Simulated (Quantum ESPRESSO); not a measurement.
# TiSe (P6_3mc) in Quantum ESPRESSO: a series of runs

Aim: see how the results for TiSe move with the level of theory and the settings. Levels: revPBE+U, RPBE+U, PW91+U. Tasks: single point.

All numbers are computed with Quantum ESPRESSO 7.5; they aren't measurements. Logs are shortened: lines on timing, memory, paths and dates and some standing lists are left out, and cuts for length are marked.

### 1 The structure

The structure is hexagonal, space group P6_3mc (No. 186). The conventional cell has a = 4.384 Å, b = 4.384 Å, c = 7.180 Å, α = 90.00°, β = 90.00°, γ = 120.00°. Ti (site symmetry 3m) is surrounded by 4 Se at 2.69 Å. Se (site symmetry 3m) has 4 Ti at 2.69 Å as nearest neighbours.

The cell comes from a database or a generator and needn't be the stable form of this composition.

### 2 Single point, revPBE+U, collinear spin, antiferromagnetic start

The input, pw.in:

```
&CONTROL
  calculation = 'scf'
  prefix = 'pwscf'
  outdir = './tmp'
  pseudo_dir = './pseudo'
  tprnfor = .true.
  tstress = .true.
  disk_io = 'low'
/
&SYSTEM
  ibrav = 0
  celldm(1) = 8
  nat = 4
  ntyp = 3
  ecutwfc = 70
  nbnd = 41
  input_dft = 'revpbe'
  occupations = 'smearing'
  smearing = 'gaussian'
  degauss = 0.00367493
  nspin = 2
  starting_magnetization(1) = 0.1667
  starting_magnetization(2) = -0.1667
  starting_magnetization(3) = 0
/
&ELECTRONS
  conv_thr = 1.6d-07
  electron_maxstep = 100
  mixing_beta = 0.7
  mixing_ndim = 20
/
ATOMIC_SPECIES
Ti1   47.8670 22_Ti_12_2.0_2.8_pbe_n_v1.0.upf
Ti2   47.8670 22_Ti_12_2.0_2.8_pbe_n_v1.0.upf
Se    78.9710 34_Se_16_1.9_2.1_pbe_n_v1.0.upf
CELL_PARAMETERS alat
  1.0355776098424   0.0000000000000   0.0000000000000
 -0.5177888061023   0.8968365185080   0.0000000000000
  0.0000000000000   0.0000000000000   1.6960370274043
ATOMIC_POSITIONS crystal
Ti1    0.6666666667    0.3333333333    0.0000000000
Ti2    0.3333333333    0.6666666667    0.5000000000
Se     0.6666666667    0.3333333333    0.6252000000
Se     0.3333333333    0.6666666667    0.1252000000
K_POINTS automatic
5 5 3 0 0 0
HUBBARD {ortho-atomic}
U Ti1-3d 6.0
U Ti2-3d 6.0
```

The input, pp_density.in:

```
&INPUTPP
  prefix = 'pwscf'
  outdir = './tmp'
  filplot = 'density.dat'
  plot_num = 0
/
&PLOT
  nfile = 1
  filepp(1) = 'density.dat'
  iflag = 3
  output_format = 6
  fileout = 'density.cube'
/
```

The input, pp_potential.in:

```
&INPUTPP
  prefix = 'pwscf'
  outdir = './tmp'
  filplot = 'potential.dat'
  plot_num = 11
/
&PLOT
  nfile = 1
  filepp(1) = 'potential.dat'
  iflag = 3
  output_format = 6
  fileout = 'potential.cube'
/
```

The input, pp_spin.in:

```
&INPUTPP
  prefix = 'pwscf'
  outdir = './tmp'
  filplot = 'spin.dat'
  plot_num = 6
/
&PLOT
  nfile = 1
  filepp(1) = 'spin.dat'
  iflag = 3
  output_format = 6
  fileout = 'spin.cube'
/
```

The input, pp_elf.in:

```
&INPUTPP
  prefix = 'pwscf'
  outdir = './tmp'
  filplot = 'elf.dat'
  plot_num = 8
/
&PLOT
  nfile = 1
  filepp(1) = 'elf.dat'
  iflag = 3
  output_format = 6
  fileout = 'elf.cube'
/
```

Potentials or basis: SPMS 1.0 PBE.

On the command line:

```
OMP_NUM_THREADS=1 mpirun -n 2 pw.x -nk 2 -in pw.in > pw.out
OMP_NUM_THREADS=1 mpirun -n 1 pp.x -in pp_density.in > pp_density.out
OMP_NUM_THREADS=1 mpirun -n 1 pp.x -in pp_potential.in > pp_potential.out
OMP_NUM_THREADS=1 mpirun -n 1 pp.x -in pp_spin.in > pp_spin.out
OMP_NUM_THREADS=1 mpirun -n 1 pp.x -in pp_elf.in > pp_elf.out
```

pw.out:

```text
This program is part of the open-source Quantum ESPRESSO suite
     for quantum simulation of materials; please cite
         "P. Giannozzi et al., J. Phys.:Condens. Matter 21 395502 (2009);
         "P. Giannozzi et al., J. Phys.:Condens. Matter 29 465901 (2017);
         "P. Giannozzi et al., J. Chem. Phys. 152 154105 (2020);
     in publications or presentations arising from this work. More details at

     IMPORTANT: XC functional enforced from input :
     Exchange-correlation= REVPBE
                           (   1   4   4   4   0   0   0)
     Any further DFT definition will be discarded
     Please, verify this is what you really want

     Message from routine setup:
     using ibrav=0 with symmetry is DISCOURAGED, use correct ibrav instead

     K-points division:     npool     =       2
     Subspace diagonalization in iterative solution of the eigenvalue problem:
     a serial algorithm will be used

     G-vector sticks info
     --------------------
     sticks:   dense  smooth     PW     G-vecs:    dense   smooth      PW
     Sum        1333    1333    367                63817    63817    9477

     Using Slab Decomposition

     bravais-lattice index     =            0
     lattice parameter (alat)  =       8.0000  a.u.
     unit-cell volume          =     806.4942 (a.u.)^3
     number of atoms/cell      =            4
     number of atomic types    =            3
     number of electrons       =        56.00
     number of Kohn-Sham states=           41
     kinetic-energy cutoff     =      70.0000  Ry
     charge density cutoff     =     280.0000  Ry
     scf convergence threshold =      1.6E-07
     mixing beta               =       0.7000
     number of iterations used =           20  plain     mixing
     Exchange-correlation= REVPBE
                           (   1   4   4   4   0   0   0)
     Hubbard projectors: ortho-atomic
     Hubbard parameters of DFT+U (Dudarev formulation) in eV:
     U(Ti1-3d) =  6.0000
     U(Ti2-3d) =  6.0000

     Internal variables: lda_plus_u =T, lda_plus_u_kind = 0

     Internal variables: orbital_resolved =F, hub_pot_fix =F, apply_U = F

     celldm(1)=   8.000000  celldm(2)=   0.000000  celldm(3)=   0.000000
     celldm(4)=   0.000000  celldm(5)=   0.000000  celldm(6)=   0.000000

     crystal axes: (cart. coord. in units of alat)
               a(1) = (   1.035578   0.000000   0.000000 )
               a(2) = (  -0.517789   0.896837   0.000000 )
               a(3) = (   0.000000   0.000000   1.696037 )

     reciprocal axes: (cart. coord. in units 2 pi/alat)
               b(1) = (  0.965645  0.557515 -0.000000 )
               b(2) = (  0.000000  1.115030  0.000000 )
               b(3) = (  0.000000 -0.000000  0.589610 )

     PseudoPot. # 1 for Ti read from file:
     22_Ti_12_2.0_2.8_pbe_n_v1.0.upf
     Pseudo is Norm-conserving + core correction, Zval = 12.0
     Generated using ONCVPSP code by D. R. Hamann
     Using radial grid of 1584 points,  6 beta functions with:
                l(1) =   0
                l(2) =   0
                l(3) =   1
                l(4) =   1
                l(5) =   2
                l(6) =   2

     PseudoPot. # 2 for Ti read from file:
     22_Ti_12_2.0_2.8_pbe_n_v1.0.upf
     Pseudo is Norm-conserving + core correction, Zval = 12.0
     Generated using ONCVPSP code by D. R. Hamann
     Using radial grid of 1584 points,  6 beta functions with:
                l(1) =   0
                l(2) =   0
                l(3) =   1
                l(4) =   1
                l(5) =   2
                l(6) =   2

     PseudoPot. # 3 for Se read from file:
     34_Se_16_1.9_2.1_pbe_n_v1.0.upf
     Pseudo is Norm-conserving + core correction, Zval = 16.0
     Generated using ONCVPSP code by D. R. Hamann
     Using radial grid of 1204 points,  6 beta functions with:
                l(1) =   0
                l(2) =   0
                l(3) =   1
                l(4) =   1
                l(5) =   2
                l(6) =   2

     atomic species   valence    mass     pseudopotential
     Ti1              12.00    47.86700     Ti( 1.00)
     Ti2              12.00    47.86700     Ti( 1.00)
     Se               16.00    78.97100     Se( 1.00)

     Starting magnetic structure
     atomic species   magnetization
     Ti1             0.167
     Ti2            -0.167
     Se              0.000

      6 Sym. Ops. (no inversion) found

   Cartesian axes

     site n.     atom                  positions (alat units)
         1        Ti1    tau(   1) = (   0.5177888   0.2989455   0.0000000  )
         2        Ti2    tau(   2) = (  -0.0000000   0.5978910   0.8480185  )
         3        Se     tau(   3) = (   0.5177888   0.2989455   1.0603623  )
         4        Se     tau(   4) = (  -0.0000000   0.5978910   0.2123438  )

     number of k points=    12  Gaussian smearing, width (Ry)=  0.0037
                       cart. coord. in units 2pi/alat
[... 84 lines left out ...]
       0.000  0.464  0.413 -0.081 -0.780
       0.000  0.586  0.521  0.064  0.618
       0.000 -0.521  0.586 -0.618  0.064
     occupation matrix ns (before diag.):
       0.250 -0.000  0.000 -0.000 -0.000
      -0.000  0.548 -0.000  0.000 -0.117
       0.000 -0.000  0.548 -0.117 -0.000
      -0.000  0.000 -0.117  0.493  0.000
      -0.000 -0.117 -0.000  0.000  0.493

     Number of occupied Hubbard levels =    5.0368

     Threshold (ethr) on eigenvalues was too large:
     Diagonalizing with lowered threshold

     Davidson diagonalization with overlap
     ethr =  2.67E-04,  avg # of iterations =  3.4

     total energy              =    -693.59749045 Ry
     estimated scf accuracy    <       0.14760888 Ry
[... 114 lines left out ...]
     iteration # 13     ecut=    70.00 Ry     beta= 0.70
     Davidson diagonalization with overlap
     ethr =  5.72E-10,  avg # of iterations =  2.2

     Magnetic moment per site  (integrated on atomic sphere of radius R)
     atom   1 (R=0.262)  charge= 10.0022  magn=  1.6566
     atom   2 (R=0.262)  charge= 10.0023  magn= -1.6566
     atom   3 (R=0.262)  charge= 14.3458  magn=  0.0228
     atom   4 (R=0.262)  charge= 14.3460  magn= -0.0228

     End of self-consistent calculation

     =================== HUBBARD OCCUPATIONS ===================
     ------------------------ ATOM    1 ------------------------
     Tr[ns(  1)] (up, down, total) =   2.20823  0.22154  2.42977
     Atomic magnetic moment for atom   1 =   1.98668
     SPIN  1
     eigenvalues:
       0.074  0.075  0.075  0.992  0.992
     eigenvectors (columns):
       1.000 -0.000 -0.000 -0.000 -0.000
      -0.000  0.563 -0.142 -0.321  0.748
      -0.000 -0.142 -0.563  0.748  0.321
       0.000  0.199  0.790  0.533  0.229
       0.000 -0.790  0.199 -0.229  0.533
     occupation matrix ns (before diag.):
       0.074 -0.000 -0.000 -0.000 -0.000
      -0.000  0.683 -0.000  0.000  0.434
[... 39 lines left out ...]
     eigenvectors (columns):
       1.000 -0.000 -0.000 -0.000 -0.000
       0.000 -0.412  0.408  0.812 -0.058
       0.000  0.408  0.412 -0.058 -0.812
       0.000  0.573  0.579  0.041  0.579
       0.000 -0.579  0.573 -0.579  0.041
     occupation matrix ns (before diag.):
       0.074 -0.000  0.000 -0.000  0.000
      -0.000  0.683  0.000  0.000 -0.434
       0.000  0.000  0.683 -0.434 -0.000
      -0.000  0.000 -0.434  0.384  0.000
       0.000 -0.434 -0.000  0.000  0.384

     Number of occupied Hubbard levels =    4.8595

 ------ SPIN UP ------------

          k = 0.0000 0.0000 0.0000 (  7957 PWs)   bands (ev):

   -50.6272 -49.1379 -39.9918 -39.9918 -39.9910 -39.9873 -39.9833 -39.9833
   -39.9815 -39.9815 -39.9719 -39.9719 -26.9817 -26.9765 -26.9765 -25.3116
   -25.2938 -25.2938  -5.6474  -5.1910   3.0948   3.6164   3.6164   5.1314
     5.1520   5.1520   5.3434   5.3434   8.4244   9.9995  11.1861  11.1861
    11.1940  12.1509  12.1509  12.1732  12.5187  12.5187  13.6162  13.6162
    13.7740
[... 93 lines left out ...]
   -50.6271 -49.1379 -39.9916 -39.9915 -39.9909 -39.9874 -39.9834 -39.9834
   -39.9815 -39.9814 -39.9716 -39.9715 -26.9834 -26.9808 -26.9781 -25.3107
   -25.3020 -25.2957  -5.2085  -5.1027   2.4917   3.3851   3.6771   4.3387
     4.5151   4.8344   5.3815   5.4328   9.6722   9.9752  10.7074  10.7378
    11.4080  11.5833  11.7117  11.8369  12.1125  12.4681  13.2660  14.1127
    14.4881

 ------ SPIN DOWN ----------

          k = 0.0000 0.0000 0.0000 (  7957 PWs)   bands (ev):

   -50.6272 -49.1378 -39.9916 -39.9916 -39.9909 -39.9875 -39.9831 -39.9831
   -39.9816 -39.9816 -39.9721 -39.9721 -26.9818 -26.9765 -26.9765 -25.3116
   -25.2938 -25.2938  -5.6474  -5.1910   3.0948   3.6163   3.6163   5.1314
     5.1520   5.1520   5.3435   5.3435   8.4244   9.9995  11.1860  11.1860
    11.1940  12.1510  12.1510  12.1732  12.5187  12.5187  13.6161  13.6161
    13.7740
[... 93 lines left out ...]
   -50.6271 -49.1379 -39.9915 -39.9914 -39.9908 -39.9875 -39.9833 -39.9832
   -39.9817 -39.9815 -39.9718 -39.9717 -26.9835 -26.9808 -26.9781 -25.3107
   -25.3019 -25.2957  -5.2083  -5.1030   2.5333   3.3047   3.6668   4.1796
     4.8459   4.8882   5.3027   5.3336   9.5607  10.1022  10.7698  10.7967
    11.2002  11.6092  11.6358  11.8653  12.2061  12.5485  13.2997  13.9609
    14.4867

     the Fermi energy is     6.7237 ev

!    total energy              =    -693.99477552 Ry
     estimated scf accuracy    <       0.00000002 Ry
     smearing contrib. (-TS)   =      -0.00000000 Ry
     internal energy E=F+TS    =    -693.99477552 Ry

     The total energy is F=E-TS. E is the sum of the following terms:
     one-electron contribution =    -428.32791762 Ry
     hartree contribution      =     219.17775158 Ry
     xc contribution           =    -120.26986880 Ry
     ewald contribution        =    -364.76534749 Ry
     Hubbard energy            =       0.19060681 Ry

     total magnetization       =     0.00 Bohr mag/cell
     absolute magnetization    =     4.15 Bohr mag/cell

     convergence has been achieved in  13 iterations

     Forces acting on atoms (cartesian axes, Ry/au):

     atom    1 type  1   force =     0.00000000    0.00000000    0.00263403
     atom    2 type  2   force =     0.00000000   -0.00000000    0.00262805
     atom    3 type  3   force =     0.00000000    0.00000000   -0.00261683
     atom    4 type  3   force =     0.00000000    0.00000000   -0.00264525

     Total force =     0.005262     Total SCF correction =     0.000211

     Computing stress (Cartesian axis) and pressure

          total   stress  (Ry/bohr**3)                   (kbar)     P=       39.08
   0.00028088   0.00000000   0.00000000           41.32        0.00        0.00
   0.00000000   0.00028088   0.00000000            0.00       41.32        0.00
  -0.00000000  -0.00000000   0.00023528           -0.00       -0.00       34.61

=------------------------------------------------------------------------------=
   JOB DONE.
=------------------------------------------------------------------------------=
```

Run time: 3.2 min. Hardware: 2 MPI ranks of Arm Neoverse N1, shared host; peak memory 0.56 GiB.

What came out:

* Free energy: -9442.2799 eV
* Pressure: 3.9 GPa
* Largest force: 0.068 eV/Å
* Band gap on the k mesh: 2.82 eV, indirect (least direct gap 3.08 eV)
* Net moment: 0.00 μB per cell
* Absolute moment: 4.15 μB per cell
* Site moments: Ti +1.66, -1.66; Se +0.02, -0.02 μB
* Valence electrons inside the program's atomic spheres: Ti 10.00; Se 14.35

Forces in eV/Å, atoms in the order of the input:
```
Ti   0.000  0.000  0.068
Ti   0.000  0.000  0.068
Se   0.000  0.000 -0.067
Se   0.000  0.000 -0.068
```

Levels at points of the mesh, in eV from the valence-band top:
Spin up:
| k point | band 26 | band 27 | band 28 | band 29 | band 30 | band 31 |
| --- | --- | --- | --- | --- | --- | --- |
| (0.00, 0.00, 0.00) | -0.45 | -0.26 | -0.26 | 2.82 | 4.40 | 5.59 |
Spin down:
```tsv
k point	band 24	band 25	band 26	band 27	band 28	band 29	band 30	band 31	band 32	band 33
(0.00, 0.00, 0.00)	-0.47	-0.45	-0.45	-0.26	-0.26	2.82	4.40	5.59	5.59	5.59
```

Eigenvalues of the final occupation matrices:
| site | spin | trace | eigenvalues |
| --- | --- | --- | --- |
| Ti1 1 3d | 1 | 2.21 | 0.07 0.08 0.08 0.99 0.99 |
| Ti1 1 3d | 2 | 0.22 | 0.02 0.02 0.06 0.06 0.06 |
| Ti2 2 3d | 1 | 0.22 | 0.02 0.02 0.06 0.06 0.06 |
| Ti2 2 3d | 2 | 2.21 | 0.07 0.08 0.08 0.99 0.99 |

Caveat: the potentials were made for another functional, which shifts forces and pressure; an odd mesh through Γ misses points on the zone boundary, where band edges often lie.

### 3 Single point, RPBE+U, collinear spin, antiferromagnetic start

Edit pw.in of step 2 so:

```diff
@@ -7,3 +7,3 @@
   tstress = .true.
-  disk_io = 'low'
+  disk_io = 'nowf'
 /
@@ -11,3 +11,2 @@
   ibrav = 0
-  celldm(1) = 8
   nat = 4
@@ -16,3 +15,3 @@
   nbnd = 41
-  input_dft = 'revpbe'
+  input_dft = 'rpbe'
   occupations = 'smearing'
@@ -35,6 +34,6 @@
 Se    78.9710 34_Se_16_1.9_2.1_pbe_n_v1.0.upf
-CELL_PARAMETERS alat
-  1.0355776098424   0.0000000000000   0.0000000000000
- -0.5177888061023   0.8968365185080   0.0000000000000
-  0.0000000000000   0.0000000000000   1.6960370274043
+CELL_PARAMETERS angstrom
+   4.3840325700    0.0000000000    0.0000000000
+  -2.1920162900    3.7966835800    0.0000000000
+   0.0000000000    0.0000000000    7.1800331500
 ATOMIC_POSITIONS crystal
```

Potentials or basis: SPMS 1.0 PBE.

On the command line:

```
OMP_NUM_THREADS=1 mpirun -n 2 pw.x -nk 2 -in pw.in > pw.out
```

It took 3 min on 2 MPI ranks of Arm Neoverse N1, shared host; peak memory 0.58 GiB.

It converged, with:

| Item | Value |
| --- | --- |
| Free energy | -9443.4993 eV |
| Pressure | 4.4 GPa |
| Largest force | 0.068 eV/Å |
| Band gap on the k mesh | 2.87 eV, indirect (least direct gap 3.13 eV) |
| Net moment | 0.00 μB per cell |
| Absolute moment | 4.15 μB per cell |
| Site moments | Ti +1.66, -1.66; Se +0.02, -0.02 μB |
| Valence electrons inside the program's atomic spheres | Ti 10.00; Se 14.35 |

Forces in eV/Å, atoms in the order of the input:
```
Ti   0.000  0.000  0.067
Ti   0.000  0.000  0.067
Se   0.000  0.000 -0.068
Se   0.000  0.000 -0.066
```

Stress tensor (GPa, compression positive):
```
4.57 0.00 0.00
0.00 4.57 0.00
0.00 0.00 3.90
```

Levels at points of the mesh, in eV from the valence-band top:
Spin up:
| k point | band 26 | band 27 | band 28 | band 29 | band 30 | band 31 |
| --- | --- | --- | --- | --- | --- | --- |
| (0.00, 0.00, 0.00) | -0.44 | -0.25 | -0.25 | 2.87 | 4.42 | 5.59 |
Spin down:
| k point | band 24 | band 25 | band 26 | band 27 | band 28 | band 29 | band 30 | band 31 | band 32 | band 33 |
| --- | --- | --- | --- | --- | --- | --- | --- | --- | --- | --- |
| (0.00, 0.00, 0.00) | -0.46 | -0.44 | -0.44 | -0.25 | -0.25 | 2.87 | 4.42 | 5.59 | 5.59 | 5.61 |

Eigenvalues of the final occupation matrices:
```
    site  spin  trace               eigenvalues
Ti1 1 3d     1   2.21  0.07 0.07 0.07 0.99 0.99
Ti1 1 3d     2   0.22  0.02 0.02 0.06 0.06 0.06
Ti2 2 3d     1   0.22  0.02 0.02 0.06 0.06 0.06
Ti2 2 3d     2   2.21  0.07 0.07 0.07 0.99 0.99
```

Caveat: the potentials were made for another functional, which shifts forces and pressure; an odd mesh through Γ misses points on the zone boundary, where band edges often lie.

### 4 Single point, PW91+U, collinear spin, antiferromagnetic start

Edit pw.in of step 3 so:

```diff
@@ -15,3 +15,3 @@
   nbnd = 41
-  input_dft = 'rpbe'
+  input_dft = 'XC-000I-000I-109L-134L-000I-000I'
   occupations = 'smearing'
```

On the command line:

```
OMP_NUM_THREADS=1 mpirun -n 2 pw.x -nk 2 -in pw.in > pw.out
```

Run time: 3.1 min. Hardware: 2 MPI ranks of Arm Neoverse N1, shared host; peak memory 0.58 GiB.

The run converged. Its results:

```
Free energy                                           : -9445.5725 eV
Pressure                                              : 2.3 GPa
Largest force                                         : 0.072 eV/Å
Band gap on the k mesh                                : 2.66 eV, indirect (least direct gap 2.92 eV)
Net moment                                            : 0.00 μB per cell
Absolute moment                                       : 4.13 μB per cell
Site moments                                          : Ti +1.65, -1.65; Se +0.02, -0.02 μB
Valence electrons inside the program's atomic spheres : Ti 10.00; Se 14.35
```

Forces on the atoms (eV/Å):
```
Ti   0.000  0.000  0.070
Ti   0.000  0.000  0.070
Se   0.000  0.000 -0.068
Se   0.000  0.000 -0.072
```

Stress tensor (GPa, compression positive):
```
2.53 0.00 0.00
0.00 2.53 0.00
0.00 0.00 1.87
```

Levels at points of the mesh, in eV from the valence-band top:
Spin up:
```csv
k point,band 24,band 25,band 26,band 27,band 28,band 29,band 30,band 31,band 32,band 33
"(0.00, 0.00, 0.00)",-0.48,-0.46,-0.46,-0.26,-0.26,2.66,4.31,5.55,5.57,5.57
```
Spin down:
```tsv
k point	band 24	band 25	band 26	band 27	band 28	band 29	band 30	band 31	band 32	band 33
(0.00, 0.00, 0.00)	-0.48	-0.46	-0.46	-0.26	-0.26	2.66	4.31	5.55	5.57	5.57
```

Eigenvalues of the final occupation matrices:
| site | spin | trace | eigenvalues |
| --- | --- | --- | --- |
| Ti1 1 3d | 1 | 2.21 | 0.07 0.07 0.07 0.99 0.99 |
| Ti1 1 3d | 2 | 0.22 | 0.02 0.02 0.06 0.06 0.06 |
| Ti2 2 3d | 1 | 0.22 | 0.02 0.02 0.06 0.06 0.06 |
| Ti2 2 3d | 2 | 2.21 | 0.07 0.07 0.07 0.99 0.99 |

Caveat: the potentials were made for another functional, which shifts forces and pressure; an odd mesh through Γ misses points on the zone boundary, where band edges often lie.

### 5 Summary

```csv
level,gap on the mesh (eV),pressure (GPa),moment (μB),largest force (eV/Å)
revPBE+U,2.82,3.9,0.00,0.07
RPBE+U,2.87,4.4,0.00,0.07
PW91+U,2.66,2.3,0.00,0.07
```

Alike in all rows: task single point; potentials or basis SPMS 1.0 PBE; spin collinear, antiferromagnetic start; Ti d U = 6 eV; cell as given; k mesh 5 × 5 × 3; cutoff (eV) 952; smearing gaussian 0.05 eV.

On the cell as given the gap runs from 2.66 eV (PW91+U) to 2.87 eV (RPBE+U). The pressure there spans 2.3 GPa (PW91+U) to 4.4 GPa (RPBE+U); a positive pressure means that this level wants a larger cell, a negative one a smaller.

Caveats: the potentials were made for another functional, which shifts forces and pressure; an odd mesh through Γ misses points on the zone boundary, where band edges often lie.

Absolute energies hang on the potentials; compare differences alone.
